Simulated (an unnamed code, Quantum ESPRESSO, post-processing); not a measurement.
# honeycomb CdS, layer by layer, part 3 of 7

Aim: screening, gap and ionisation potential of honeycomb CdS against the number of layers.

Quantum ESPRESSO 7.5; plane-wave DFT, PBE, SG15 norm-conserving pseudopotentials; geometry by the unnamed code with PAW datasets.

So far. Step 3 (Self-consistent run, 1 layer: no field): The run needed 10 iterations to bring the estimated error under 1e-09 Ry. Step 6 (Potential by pp.x, 1 layer): The slope in the vacuum is 0.100 eV/Å for an applied 0.10 V/Å, as it should be.

## 7. Bands along a path, 1 layer: no field

A bands run reads the converged density and follows the path given under K_POINTS.

n1.f0.bands.in

```
&control
  prefix = 'n1.f0.bands'
  outdir = './out'
  pseudo_dir = './pseudo'
  calculation = 'bands'
  tefield = .true.
  dipfield = .true.
/
&system
  ibrav = 0
  nat = 2
  ntyp = 2
  ecutwfc = 60
  ecutrho = 240
  occupations = 'smearing'
  smearing = 'fd'
  degauss = 0.004
  edir = 3
  emaxpos = 0.97
  eopreg = 0.04
  eamp = 0.0
  nbnd = 17
/
&electrons
  conv_thr = 1e-07
  mixing_beta = 0.4
  electron_maxstep = 120
  mixing_mode = 'local-TF'
/
ATOMIC_SPECIES
  S   32.0600  S_ONCV_PBE-1.2.upf
  Cd  112.4140  Cd_ONCV_PBE-1.2.upf
CELL_PARAMETERS angstrom
  4.25000000000932 0.00000000000000 0.00000000000000
  -2.12500000000466 3.68060796609193 0.00000000000000
  0.00000000000000 0.00000000000000 17.00000000000000
ATOMIC_POSITIONS crystal
  S   0.666666666667 0.333333333333 0.500000000000
  Cd  0.333333333333 0.666666666667 0.500000000000
K_POINTS crystal_b
4
  0.0000000000 0.0000000000 0.0000000000 12
  0.5000000000 0.0000000000 0.0000000000 12
  0.3333333333 0.3333333333 0.0000000000 12
  0.0000000000 0.0000000000 0.0000000000 1
```

Command:

```sh
$ cp -r out/n1.f0.save out/n1.f0.bands.save
$ cp out/n1.f0.xml out/n1.f0.bands.xml
$ OMP_NUM_THREADS=1 mpirun -n 4 pw.x -nk 4 -in n1.f0.bands.in > n1.f0.bands.out
```

The log of the run:

```text
[banner, memory and clock lines left out]
Program PWSCF v.7.5 starts

          URL

     Presently no symmetry can be used with electric field

     Atomic positions and unit cell read from directory:
     ./out/n1.f0.bands.save/

     G-vector sticks info

     bravais-lattice index     =            0
     lattice parameter (alat)  =       8.0313  a.u.
     unit-cell volume          =    1794.5436 (a.u.)^3
     number of atoms/cell      =            2
     number of atomic types    =            2
     number of electrons       =        26.00
     number of Kohn-Sham states=           17
     kinetic-energy cutoff     =      60.0000  Ry
     charge density cutoff     =     240.0000  Ry
     Exchange-correlation= PBE
                           (   1   4   3   4   0   0   0)

     celldm(1)=   8.031336  celldm(2)=   0.000000  celldm(3)=   0.000000
     celldm(4)=   0.000000  celldm(5)=   0.000000  celldm(6)=   0.000000

     crystal axes: (cart. coord. in units of alat)
               a(1) = (   1.000000   0.000000   0.000000 )
               a(2) = (  -0.500000   0.866025   0.000000 )
               a(3) = (   0.000000   0.000000   4.000000 )

     reciprocal axes: (cart. coord. in units 2 pi/alat)
               b(1) = (  1.000000  0.577350 -0.000000 )
               b(2) = (  0.000000  1.154701  0.000000 )
               b(3) = (  0.000000 -0.000000  0.250000 )

     PseudoPot. # 1 for S  read from file:
     ./pseudo/S_ONCV_PBE-1.2.upf
     Pseudo is Norm-conserving, Zval =  6.0
     Generated using ONCVPSP code by D. R. Hamann
     Using radial grid of  602 points,  4 beta functions with:
                l(1) =   0
                l(2) =   0
                l(3) =   1
                l(4) =   1

     PseudoPot. # 2 for Cd read from file:
     ./pseudo/Cd_ONCV_PBE-1.2.upf
     Pseudo is Norm-conserving, Zval = 20.0
     Generated using ONCVPSP code by D. R. Hamann
     Using radial grid of  602 points,  6 beta functions with:
                l(1) =   0
                l(2) =   0
                l(3) =   1
                l(4) =   1
                l(5) =   2
                l(6) =   2

     atomic species   valence    mass     pseudopotential
     S                 6.00    32.06000     S ( 1.00)
     Cd               20.00   112.41400     Cd( 1.00)

     No symmetry found

   Cartesian axes

     site n.     atom                  positions (alat units)
         1        S      tau(   1) = (   0.5000000   0.2886751   2.0000000  )
         2        Cd     tau(   2) = (  -0.0000000   0.5773503   2.0000000  )

     number of k points=    37  Fermi-Dirac smearing, width (Ry)=  0.0040
                       cart. coord. in units 2pi/alat
        k(    1) = (   0.0000000   0.0000000   0.0000000), wk =   0.0540541
        k(    2) = (   0.0416667   0.0240563   0.0000000), wk =   0.0540541
        k(    3) = (   0.0833333   0.0481125   0.0000000), wk =   0.0540541
        k(    4) = (   0.1250000   0.0721688   0.0000000), wk =   0.0540541
        k(    5) = (   0.1666667   0.0962250   0.0000000), wk =   0.0540541
        k(    6) = (   0.2083333   0.1202813   0.0000000), wk =   0.0540541
        k(    7) = (   0.2500000   0.1443376   0.0000000), wk =   0.0540541
        k(    8) = (   0.2916667   0.1683938   0.0000000), wk =   0.0540541
        k(    9) = (   0.3333333   0.1924501   0.0000000), wk =   0.0540541
        k(   10) = (   0.3750000   0.2165064   0.0000000), wk =   0.0540541
        k(   11) = (   0.4166667   0.2405626   0.0000000), wk =   0.0540541
        k(   12) = (   0.4583333   0.2646189   0.0000000), wk =   0.0540541
        k(   13) = (   0.5000000   0.2886751   0.0000000), wk =   0.0540541
        k(   14) = (   0.4861111   0.3127314   0.0000000), wk =   0.0540541
        k(   15) = (   0.4722222   0.3367877   0.0000000), wk =   0.0540541
        k(   16) = (   0.4583333   0.3608439   0.0000000), wk =   0.0540541
        k(   17) = (   0.4444444   0.3849002   0.0000000), wk =   0.0540541
        k(   18) = (   0.4305556   0.4089564   0.0000000), wk =   0.0540541
        k(   19) = (   0.4166667   0.4330127   0.0000000), wk =   0.0540541
        k(   20) = (   0.4027778   0.4570690   0.0000000), wk =   0.0540541
        k(   21) = (   0.3888889   0.4811252   0.0000000), wk =   0.0540541
        k(   22) = (   0.3750000   0.5051815   0.0000000), wk =   0.0540541
        k(   23) = (   0.3611111   0.5292377   0.0000000), wk =   0.0540541
        k(   24) = (   0.3472222   0.5532940   0.0000000), wk =   0.0540541
        k(   25) = (   0.3333333   0.5773503   0.0000000), wk =   0.0540541
        k(   26) = (   0.3055556   0.5292377   0.0000000), wk =   0.0540541
        k(   27) = (   0.2777778   0.4811252   0.0000000), wk =   0.0540541
        k(   28) = (   0.2500000   0.4330127   0.0000000), wk =   0.0540541
        k(   29) = (   0.2222222   0.3849002   0.0000000), wk =   0.0540541
        k(   30) = (   0.1944444   0.3367877   0.0000000), wk =   0.0540541
        k(   31) = (   0.1666667   0.2886751   0.0000000), wk =   0.0540541
        k(   32) = (   0.1388889   0.2405626   0.0000000), wk =   0.0540541
        k(   33) = (   0.1111111   0.1924501   0.0000000), wk =   0.0540541
        k(   34) = (   0.0833333   0.1443376   0.0000000), wk =   0.0540541
        k(   35) = (   0.0555556   0.0962250   0.0000000), wk =   0.0540541
        k(   36) = (   0.0277778   0.0481125   0.0000000), wk =   0.0540541
        k(   37) = (   0.0000000   0.0000000   0.0000000), wk =   0.0540541

     Dense  grid:   112767 G-vectors     FFT dimensions: (  40,  40, 160)

     The potential is recalculated from file :
     ./out/n1.f0.bands.save/charge-density

     Adding external electric field

     Computed dipole along edir(3) :
        Dipole               -0.0000 Ry au,         -0.0000 Debye
        Dipole field         -0.0000 Ry au,

        Potential amp.        0.0000 Ry
        Total length         30.8403 bohr

     Starting wfcs are random

     Band Structure Calculation
     Davidson diagonalization with overlap

     ethr =  3.85E-10,  avg # of iterations = 53.8

     End of band structure calculation

          k = 0.0000 0.0000 0.0000 ( 14035 PWs)   bands (ev):

  -104.6568 -65.7178 -65.7013 -65.7013 -14.9719 -11.0255 -11.0255 -10.4453
   -10.4453 -10.2172  -4.5019  -3.3330  -3.3330  -1.6914   1.8589   2.0409
     2.9905

          k = 0.0417 0.0241 0.0000 ( 14047 PWs)   bands (ev):

  -104.6568 -65.7178 -65.7013 -65.7013 -14.9662 -11.0226 -11.0208 -10.4474
   -10.4456 -10.2159  -4.4882  -3.4701  -3.3597  -1.5629   1.8633   2.0615
     3.0093

          k = 0.0833 0.0481 0.0000 ( 14015 PWs)   bands (ev):

  -104.6568 -65.7178 -65.7013 -65.7013 -14.9495 -11.0137 -11.0070 -10.4532
   -10.4464 -10.2120  -4.4477  -3.7957  -3.4367  -1.2640   1.8742   2.1221
     3.0631

          k = 0.1250 0.0722 0.0000 ( 14031 PWs)   bands (ev):

  -104.6568 -65.7178 -65.7013 -65.7013 -14.9229 -10.9982 -10.9849 -10.4625
   -10.4477 -10.2058  -4.3820  -4.2003  -3.5555  -0.9079   1.8854   2.2184
     3.1369

          k = 0.1667 0.0962 0.0000 ( 14023 PWs)   bands (ev):

  -104.6568 -65.7178 -65.7014 -65.7013 -14.8881 -10.9749 -10.9556 -10.4744
   -10.4494 -10.1976  -4.6306  -4.2940  -3.7042  -0.5536   1.8866   2.3397
     3.1798

          k = 0.2083 0.1203 0.0000 ( 14069 PWs)   bands (ev):

  -104.6568 -65.7178 -65.7014 -65.7013 -14.8474 -10.9432 -10.9208 -10.4881
   -10.4514 -10.1876  -5.0614  -4.1880  -3.8699  -0.2339   1.8655   2.4676
     3.2150

          k = 0.2500 0.1443 0.0000 ( 14059 PWs)   bands (ev):

  -104.6568 -65.7178 -65.7015 -65.7013 -14.8036 -10.9030 -10.8826 -10.5026
   -10.4535 -10.1762  -5.4767  -4.0694  -4.0402   0.0297   1.8131   2.5909
     3.3359

          k = 0.2917 0.1684 0.0000 ( 14087 PWs)   bands (ev):

  -104.6568 -65.7178 -65.7015 -65.7013 -14.7598 -10.8552 -10.8434 -10.5169
   -10.4556 -10.1636  -5.8637  -4.2041  -3.9449   0.2251   1.7291   2.7282
     3.5512

          k = 0.3333 0.1925 0.0000 ( 14095 PWs)   bands (ev):

  -104.6568 -65.7178 -65.7015 -65.7014 -14.7190 -10.8059 -10.8029 -10.5300
   -10.4576 -10.1501  -6.2098  -4.3518  -3.8229   0.3538   1.6237   2.9077
     3.8290

          k = 0.3750 0.2165 0.0000 ( 14131 PWs)   bands (ev):

  -104.6568 -65.7178 -65.7016 -65.7014 -14.6840 -10.7730 -10.7511 -10.5411
   -10.4593 -10.1364  -6.5015  -4.4754  -3.7125   0.4287   1.5141   3.1379
     4.1363

          k = 0.4167 0.2406 0.0000 ( 14119 PWs)   bands (ev):

  -104.6568 -65.7178 -65.7016 -65.7014 -14.6571 -10.7473 -10.7065 -10.5496
   -10.4605 -10.1237  -6.7247  -4.5684  -3.6239   0.4671   1.4189   3.4075
     4.3661

          k = 0.4583 0.2646 0.0000 ( 14116 PWs)   bands (ev):

  -104.6568 -65.7178 -65.7016 -65.7014 -14.6403 -10.7309 -10.6762 -10.5548
   -10.4614 -10.1144  -6.8658  -4.6261  -3.5662   0.4841   1.3544   3.6822
     4.4715

          k = 0.5000 0.2887 0.0000 ( 14116 PWs)   bands (ev):

  -104.6568 -65.7178 -65.7016 -65.7014 -14.6345 -10.7252 -10.6654 -10.5566
   -10.4616 -10.1109  -6.9141  -4.6457  -3.5462   0.4887   1.3316   3.8359
     4.3884

          k = 0.4861 0.3127 0.0000 ( 14106 PWs)   bands (ev):

  -104.6568 -65.7178 -65.7016 -65.7014 -14.6339 -10.7266 -10.6645 -10.5565
   -10.4620 -10.1080  -6.9118  -4.6660  -3.5442   0.5172   1.3338   3.8370
     4.3950

          k = 0.4722 0.3368 0.0000 ( 14106 PWs)   bands (ev):

  -104.6568 -65.7178 -65.7016 -65.7014 -14.6320 -10.7301 -10.6623 -10.5560
   -10.4632 -10.0997  -6.9049  -4.7247  -3.5386   0.6002   1.3404   3.8405
     4.4147

          k = 0.4583 0.3608 0.0000 ( 14098 PWs)   bands (ev):

  -104.6568 -65.7178 -65.7016 -65.7014 -14.6290 -10.7345 -10.6597 -10.5553
   -10.4650 -10.0865  -6.8936  -4.8164  -3.5294   0.7312   1.3509   3.8469
     4.4474

          k = 0.4444 0.3849 0.0000 ( 14078 PWs)   bands (ev):

  -104.6568 -65.7178 -65.7016 -65.7014 -14.6251 -10.7385 -10.6579 -10.5544
   -10.4674 -10.0691  -6.8780  -4.9334  -3.5172   0.9006   1.3647   3.8573
     4.4928

          k = 0.4306 0.4090 0.0000 ( 14100 PWs)   bands (ev):

  -104.6568 -65.7178 -65.7016 -65.7014 -14.6204 -10.7412 -10.6572 -10.5533
   -10.4703 -10.0487  -6.8589  -5.0669  -3.5025   1.0964   1.3808   3.8738
     4.4863

          k = 0.4167 0.4330 0.0000 ( 14114 PWs)   bands (ev):

  -104.6568 -65.7178 -65.7016 -65.7014 -14.6152 -10.7419 -10.6582 -10.5521
   -10.4734 -10.0266  -6.8369  -5.2077  -3.4861   1.3052   1.3981   3.9000
     4.4121

          k = 0.4028 0.4571 0.0000 ( 14092 PWs)   bands (ev):

  -104.6568 -65.7178 -65.7016 -65.7014 -14.6098 -10.7402 -10.6608 -10.5509
   -10.4766 -10.0042  -6.8134  -5.3471  -3.4690   1.4152   1.5121   3.9414
     4.3262

          k = 0.3889 0.4811 0.0000 ( 14094 PWs)   bands (ev):

  -104.6568 -65.7178 -65.7016 -65.7014 -14.6047 -10.7360 -10.6652 -10.5498
   -10.4796  -9.9829  -6.7901  -5.4765  -3.4522   1.4307   1.7015   4.0050
     4.2386

          k = 0.3750 0.5052 0.0000 ( 14086 PWs)   bands (ev):

  -104.6568 -65.7178 -65.7016 -65.7015 -14.6000 -10.7293 -10.6712 -10.5490
   -10.4822  -9.9642  -6.7695  -5.5875  -3.4369   1.4432   1.8585   4.0975
     4.1596

          k = 0.3611 0.5292 0.0000 ( 14106 PWs)   bands (ev):

  -104.6568 -65.7178 -65.7016 -65.7015 -14.5963 -10.7205 -10.6789 -10.5483
   -10.4842  -9.9496  -6.7542  -5.6726  -3.4244   1.4520   1.9722   4.0974
     4.2218

          k = 0.3472 0.5533 0.0000 ( 14102 PWs)   bands (ev):

  -104.6568 -65.7178 -65.7016 -65.7015 -14.5938 -10.7102 -10.6882 -10.5480
   -10.4855  -9.9401  -6.7459  -5.7254  -3.4160   1.4567   2.0382   4.0580
     4.3724

          k = 0.3333 0.5774 0.0000 ( 14148 PWs)   bands (ev):

  -104.6568 -65.7178 -65.7016 -65.7015 -14.5929 -10.6992 -10.6986 -10.5479
   -10.4859  -9.9368  -6.7439  -5.7430  -3.4129   1.4579   2.0588   4.0446
     4.4945

          k = 0.3056 0.5292 0.0000 ( 14096 PWs)   bands (ev):

  -104.6568 -65.7178 -65.7016 -65.7015 -14.5971 -10.7244 -10.6773 -10.5479
   -10.4844  -9.9504  -6.7405  -5.6794  -3.4274   1.4570   1.9908   4.0959
     4.1509

          k = 0.2778 0.4811 0.0000 ( 14094 PWs)   bands (ev):

  -104.6568 -65.7178 -65.7016 -65.7015 -14.6107 -10.7547 -10.6644 -10.5468
   -10.4805  -9.9882  -6.6970  -5.5153  -3.4747   1.4670   1.8185   3.7498
     4.2252

          k = 0.2500 0.4330 0.0000 ( 14098 PWs)   bands (ev):

  -104.6568 -65.7178 -65.7016 -65.7014 -14.6348 -10.7888 -10.6690 -10.5432
   -10.4753 -10.0395  -6.5790  -5.2861  -3.5567   1.5038   1.5724   3.4050
     4.3277

          k = 0.2222 0.3849 0.0000 ( 14110 PWs)   bands (ev):

  -104.6568 -65.7178 -65.7015 -65.7014 -14.6691 -10.8255 -10.6969 -10.5363
   -10.4697 -10.0896  -6.3758  -5.0160  -3.6696   1.2680   1.5723   3.1374
     3.9241

          k = 0.1944 0.3368 0.0000 ( 14092 PWs)   bands (ev):

  -104.6568 -65.7178 -65.7015 -65.7014 -14.7122 -10.8633 -10.7461 -10.5260
   -10.4643 -10.1291  -6.0911  -4.7229  -3.8046   0.9180   1.6639   2.9435
     3.5621

          k = 0.1667 0.2887 0.0000 ( 14076 PWs)   bands (ev):

  -104.6568 -65.7178 -65.7015 -65.7014 -14.7614 -10.9006 -10.8074 -10.5127
   -10.4593 -10.1570  -5.7353  -4.4232  -3.9507   0.5354   1.7596   2.7914
     3.2940

          k = 0.1389 0.2406 0.0000 ( 14060 PWs)   bands (ev):

  -104.6568 -65.7178 -65.7014 -65.7013 -14.8131 -10.9356 -10.8695 -10.4976
   -10.4550 -10.1765  -5.3215  -4.1328  -4.0960   0.1300   1.8365   2.6276
     3.1657

          k = 0.1111 0.1925 0.0000 ( 14066 PWs)   bands (ev):

  -104.6568 -65.7178 -65.7014 -65.7013 -14.8633 -10.9665 -10.9247 -10.4820
   -10.4515 -10.1910  -4.8650  -4.2300  -3.8679  -0.2924   1.8791   2.4444
     3.1668

          k = 0.0833 0.1443 0.0000 ( 14028 PWs)   bands (ev):

  -104.6568 -65.7178 -65.7013 -65.7013 -14.9076 -10.9918 -10.9688 -10.4675
   -10.4488 -10.2021  -4.3851  -4.3436  -3.6441  -0.7260   1.8883   2.2775
     3.1752

          k = 0.0556 0.0962 0.0000 ( 14024 PWs)   bands (ev):

  -104.6568 -65.7178 -65.7013 -65.7013 -14.9423 -11.0104 -11.0004 -10.4557
   -10.4468 -10.2103  -4.4299  -3.9123  -3.4745  -1.1543   1.8781   2.1489
     3.0866

          k = 0.0278 0.0481 0.0000 ( 14047 PWs)   bands (ev):

  -104.6568 -65.7178 -65.7013 -65.7013 -14.9644 -11.0217 -11.0192 -10.4480
   -10.4457 -10.2155  -4.4837  -3.5113  -3.3688  -1.5242   1.8646   2.0684
     3.0155

          k = 0.0000 0.0000 0.0000 ( 14035 PWs)   bands (ev):

  -104.6568 -65.7178 -65.7013 -65.7013 -14.9719 -11.0255 -11.0255 -10.4453
   -10.4453 -10.2172  -4.5019  -3.3330  -3.3330  -1.6914   1.8589   2.0409
     2.9905

     XML data file, pseudopotentials, collected wavefunctions

```

Read from the output:

* dipole along the normal: 0 e·Å
* valence top, on the run's zero: -3.333 eV
* conduction bottom, on the run's zero: -1.691 eV
* gap by band count: 1.642 eV

Band numbers count within the set of bands kept for display. Electronic bands along the path, in eV, zero at the highest filled level of the SCF mesh; v1 is the highest filled band, c1 the lowest empty one:

```
  point     v4     v3     v2     v1    c1    c2    c3    c4
      Γ  -6.88  -1.17   0.00   0.00  1.64  5.19  5.37  6.32
halfway  -6.84  -2.14  -0.74  -0.71  3.36  5.15  5.92  6.67
      M  -6.78  -3.58  -1.31  -0.21  3.82  4.66  7.17  7.72
halfway  -6.69  -3.50  -1.87  -0.15  4.64  4.73  7.23  7.75
      K  -6.60  -3.41  -2.41  -0.08  4.79  5.39  7.38  7.83
halfway  -6.82  -2.40  -1.09  -0.62  3.87  5.09  6.12  6.63
      Γ  -6.88  -1.17   0.00   0.00  1.64  5.19  5.37  6.32
```

Along this path the valence top lies at Γ and the conduction bottom at Γ.

## 8. Polarisability from the dipole between 0 and 0.1 V/A, 1 layer

This step gave:

| Item | Value |
| --- | --- |
| change of slope in the vacuum | 0.09999 eV/Å |
| polarisability a cell | 3.271 Å³ |
| sheet polarisability 4πα/A | 2.628 Å |

The change of the potential energy, second field less first by z:

```
z (Å)  change of the potential energy, second field less first (eV)
    0                                                        -0.359
    1                                                        -0.618
    2                                                        -0.518
    3                                                        -0.418
    4                                                        -0.318
    5                                                        -0.218
    6                                                        -0.121
    7                                                       -0.0381
    8                                                      -0.00407
    9                                                       0.00405
   10                                                        0.0387
   11                                                         0.122
   12                                                         0.220
   13                                                         0.319
   14                                                         0.419
   15                                                         0.519
   16                                                         0.619
```

(Continued in part 4 of 7.)

[Logs are printed without paths, hosts, clocks, repeated set-up lines and the standing remarks that a program may print on its own settings, such as how far it seeks lower states.]

[Hosts, paths, dates, database ids (printed as entryN), source tags and the programs' standing remarks are cut or masked in the printed files.]

[Maps of the electrostatic potential energy from the unnamed code leave out the sawtooth potential of an applied field or a dipole correction, so their vacuum need not be flat; planar profiles and work functions include it.]
